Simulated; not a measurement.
# What a change of settings does: LiPt

First run: DFT, PBE, PAW with the program's default frozen-core files, scalar-relativistic.

Command: `dft run input.yaml --threads 1 --pin off --max-ram 2048MiB --backend cpu --events-out ev --progress --plain --runs-dir out` It took 9 s on 1 thread of Arm Neoverse V1 (shared host), peak memory 0.37 GiB.

```yaml
crystal:
  lattice:
    - [2.7556953356, 0.0, 0.0]
    - [-1.3778476678, 2.3865021657, 0.0]
    - [0.0, 0.0, 4.2431196037]
  atoms:
    - { symbol: Li, position: [0.0, 0.0, 0.5] }
    - { symbol: Pt, position: [0.6666666667, 0.3333333333, 0.0] }
kpoints:
  mp_grid: { grid: [17, 17, 10] }
scf:
  occupations: { method: fermi_dirac, width: 0.05 }
hamiltonian:
  xc: pbe
  pseudopotentials: { kind: paw }
output:
  forces: true
  stress: true
  eigenvalues: true
  populations: true
```

The cell comes from a relaxation on PAW files under the same functional, begun from a database entry that needn't be the ground state.

It converges in 6 SCF iterations at a pressure of 0.02 GPa, cutoff 420 eV.

The input is then changed:

```diff
   populations: true
+basis:
+  xc_grid: 4
```

Question: Predict the outcome of the changed run.

Answer: It converges in 6 SCF iterations at a pressure of 0.02 GPa, cutoff 420 eV, free energy 0.0 meV/atom against the first run's. Results part of its log:
```
SCF 1 converged in 6 iterations: F = -12728.937030 eV  dr2 = 2.60e-10
  greatest PAW one-centre occupation: 1.000 electrons in one spin orbital (limit 2), on the Pt atom at site 1 (counted from 0), in its partial waves of l = 0
SCF converged after 6 iterations
Free energy (F): -12728.937030 eV
Harris-Foulkes:  -12728.937030 eV  (|F-HF|=1.04e-10)
Internal energy: -12728.932153 eV  (E = F + TS)
E sigma→0 (E₀):  -12728.934591 eV
Entropy (-TS):   -0.004877 eV (-2.438 meV/atom)
Fermi energy:    13.771300 eV
--- Per-component energies (eV) ---
  E_band       = -350.956809
  E_kinetic    = 661.040273
  E_local      = -2427.286006  (includes V_loc(G=0)·N_el)
  E_nonlocal   = 166.201910
  E_hartree    = 934.276735
  E_xc         = -273.288907
  E_vxc        = -317.631763  (∫ρ·V_xc dr)
  E_paw        = -9475.182852  (= ΣΔE_a)
  E_vpaw       = -301.835093  (= ΣTr[D̂ρ^β])
  E_aug_tail   = 0.000229  (compensation charges beyond the density's cutoff)
  E_ewald      = -2314.693536
  E_smearing   = -0.004877  (= −TS)
  E_closure    = -0.000000  (closes the sum)
  Σ components = -12728.937030   (vs F -12728.937030, Δ=0.00e0)
--- Forces (eV/Å), atoms counted from 1 ---
  atom   1  Li    -0.00000000     0.00000000     0.00000000
  atom   2  Pt     0.00000000    -0.00000000    -0.00000000
  max |Σ_I F_I| component: 3.24e-17 eV/Å
--- Stress (GPa, compression-positive) ---
        0.012011      -0.000000      -0.000000
       -0.000000       0.012011       0.000000
       -0.000000       0.000000       0.035006
  P = ⅓ Tr σ = 0.0197 GPa (0.197 kbar)
--- Band table (eV; the first three rows and the last of 198) ---
  k-point 0: bands = ["-84.5367", "-38.6428", "-38.6428", "-38.6049", "-32.0002", "5.5804", "9.0895", "10.4757", "10.4757", "12.7616", "12.7616", "14.0445", "20.7835", "29.4578", "30.1367"]
  k-point 1: bands = ["-84.5367", "-38.6427", "-38.6427", "-38.6052", "-31.9999", "5.6019", "9.1427", "10.4770", "10.4770", "12.7561", "12.7561", "13.7733", "21.1594", "29.4187", "30.1419"]
  k-point 2: bands = ["-84.5367", "-38.6427", "-38.6427", "-38.6058", "-31.9990", "5.6583", "9.3070", "10.4804", "10.4804", "12.7417", "12.7417", "13.1098", "22.1320", "29.3130", "30.1278"]
  k-point 197: bands = ["-84.5093", "-38.9362", "-38.8888", "-38.5497", "-31.9548", "9.7133", "9.7877", "10.2834", "10.5000", "11.8218", "16.3226", "18.7271", "19.5640", "19.6999", "21.6206"]
--- Löwdin populations: 2 sites ---
  site symbol       q [e]
     0     Li      2.5721
     1     Pt     18.2165
  spilling = 0.010068 (of n_electrons = 21.000000)
```
